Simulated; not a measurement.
One slab under several functionals: fcc Pd (110), 5 layers

All-electron LAPW, scalar-relativistic, no spin–orbit coupling; no spin polarisation. Each functional has its own bulk lattice constant and relaxed 1×1 slab, with 16 to 20 Å of vacuum and a dipole correction.

| functional | area (Å²) | γ (J/m²) | Φ (eV) | Δd12 (%) |
| --- | --- | --- | --- | --- |
| LDA | 10.44 | 2.22 | 5.10 | -10.1 |
| PBEsol | 10.63 | ? | 4.84 | -9.5 |
| PBE | 11.01 | 1.59 | 4.74 | -9.6 |
| r²SCAN | 10.81 | ? | 4.75 | -10.3 |

Problem. What belongs in the row "PBEsol", column "γ (J/m²)"?

Solution. 1.99.

Problem. Fill in "γ (J/m²)" for the row "r²SCAN".

Solution. 1.80.

Run times: 12 timed runs behind this (inputs of 2 to 5 atoms) took 17 s to 6.2 min of wall time each (median 4 min), on 2 threads of various Arm Neoverse and Intel Xeon processors. The hosts were shared, and the program was a development build.
